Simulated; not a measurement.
input.yaml

```yaml
crystal:
  lattice:
    - [8.0936206878, 0.0, 0.0]
    - [-4.0468103439, 7.0092811242, 0.0]
    - [0.0, 0.0, 4.8461066948]
  atoms:
    - { symbol: Rb, position: [0.0, 0.0, 0.0] }
    - { symbol: Rb, position: [0.3333333333, 0.6666666667, 0.5] }
    - { symbol: Rb, position: [0.6666666667, 0.3333333333, 0.5] }
hamiltonian:
  xc: pbe
  pseudopotentials:
    kind: paw
    paw:
      Rb: "pseudopotentials/Rb.paw"
basis:
  ecutwfc: 420
  fft_grid_basis: typed
kpoints:
  mp_grid: { grid: [6, 6, 9], shift: [0, 0, 0] }
magnetization:
  spin_polarized: false
scf:
  occupations: { method: fermi_dirac, width: 0.1 }
```

Terminal output

```
Engine: dft, x86_64-unknown-linux-gnu
Pseudopotentials: kind: paw
Pseudopotential: Rb, paw, valence charge 9, recommended cutoff 420 eV (normal) 
Functional definition: PBE
  parameter kappa = 0.804
  parameter beta = 0.06672455060314922
  exchange = pbe_x(kappa = kappa, mu = beta*pi^2/3)
  correlation = pbe_c(beta = beta)
Crystal: 3 atoms, lattice volume = 274.922 Å³
Basis set: ecut = 420 eV, 5387 PW (Γ)
Bands: 18, of which v1, the nominal top of the filled ones, is band 14 counted from 1 (13 counted from 0)
Symmetry: 24 space group operations
Space group: P6/mmm (ITA 191), of the structure as read, at distance tolerance 6.5e-5 Å
k-points: 35 of 324
Non-local potential: Rb, projectors of the file, l = 0: 3, l = 1: 2, l = 2: 2
PAW form: soft (Blöchl's): semilocal exchange-correlation on the pseudo side does not see the compensation charge
PAW one-centre angular grid: Rb, 110 points (default); XC on 64 Gauss nodes
Initial density: superposition of atomic densities (neutral atoms: chi_scale 0, normalization atom), corrected by the library's trained network
Initial wavefunctions: pseudopotential atomic-orbital guess
Functional: x = pbe(κ = 0.804, μ = 0.2195149727645171), c = pbe(β = 0.06672455060314922)
SCF iter   1: F=—  HF=-9802.068511 eV  |F-HF|=—  |Δ(HF+E_count)|=         —  Δρ=3.58e-4  dr2=1.53e-3  ethr=1.77e-3  ⟨swp⟩=7.9  Hψ=3386  notcnv=0
SCF iter   2: F=—  HF=-9802.069315 eV  |F-HF|=—  |Δ(HF+E_count)|=   8.04e-4  Δρ=2.34e-4  dr2=1.00e-3  ethr=5.68e-6  ⟨swp⟩=2.9  Hψ=1410  notcnv=0
SCF iter   3: F=—  HF=-9802.069120 eV  |F-HF|=—  |Δ(HF+E_count)|=   1.95e-4  Δρ=1.20e-4  dr2=1.72e-4  ethr=3.72e-6  ⟨swp⟩=2.0  Hψ=691  notcnv=0
SCF iter   4: F=—  HF=-9802.069064 eV  |F-HF|=—  |Δ(HF+E_count)|=   5.64e-5  Δρ=3.47e-5  dr2=1.11e-5  ethr=6.36e-7  ⟨swp⟩=2.0  Hψ=694  notcnv=0
SCF iter   5: F=—  HF=-9802.069175 eV  |F-HF|=—  |Δ(HF+E_count)|=   1.11e-4  Δρ=1.37e-5  dr2=1.27e-6  ethr=4.10e-8  ⟨swp⟩=2.0  Hψ=729  notcnv=0
SCF iter   6: F=—  HF=-9802.069175 eV  |F-HF|=—  |Δ(HF+E_count)|=   3.84e-7  Δρ=4.20e-6  dr2=1.97e-7  ethr=4.72e-9  ⟨swp⟩=2.1  Hψ=861  notcnv=0
SCF iter   7: F=-9802.069175 eV  HF=-9802.069175 eV  |F-HF|=2.93e-9  |Δ(HF+E_count)|=   2.59e-8  Δρ=1.38e-6  dr2=1.44e-8  ethr=3.70e-10  ⟨swp⟩=2.0  Hψ=1249  notcnv=0
SCF 1 converged in 7 iterations: F = -9802.069175 eV  dr2 = 1.44e-8
SCF converged after 7 iterations
Free energy (F): -9802.069175 eV
Harris-Foulkes:  -9802.069175 eV  (|F-HF|=2.93e-9)
Internal energy: -9801.978111 eV  (E = F + TS)
E sigma→0 (E₀):  -9802.023643 eV
Entropy (-TS):   -0.091064 eV (-30.355 meV/atom)
Fermi energy:    1.915331 eV
--- Per-component energies (eV) ---
  E_band       = -357.841732
  E_kinetic    = 572.241617
  E_local      = -2133.660502  (includes V_loc(G=0)·N_el)
  E_nonlocal   = 520.738769
  E_hartree    = 599.593104
  E_xc         = -387.731484
  E_vxc        = -405.429432  (∫ρ·V_xc dr)
  E_paw        = -7854.057328  (= ΣΔE_a)
  E_vpaw       = -110.916903  (= ΣTr[D̂ρ^β])
  E_aug_tail   = -0.000003  (compensation charges beyond the density's cutoff)
  E_ewald      = -1119.102283
  E_smearing   = -0.091064  (= −TS)
  E_closure    = 0.000000  (closes the sum)
  Σ components = -9802.069175   (vs F -9802.069175, Δ=0.00e0)
```

Timing: the run behind this (3 atoms in its input) took 9 s of wall time on one thread (processor not recorded). The program was a development build.
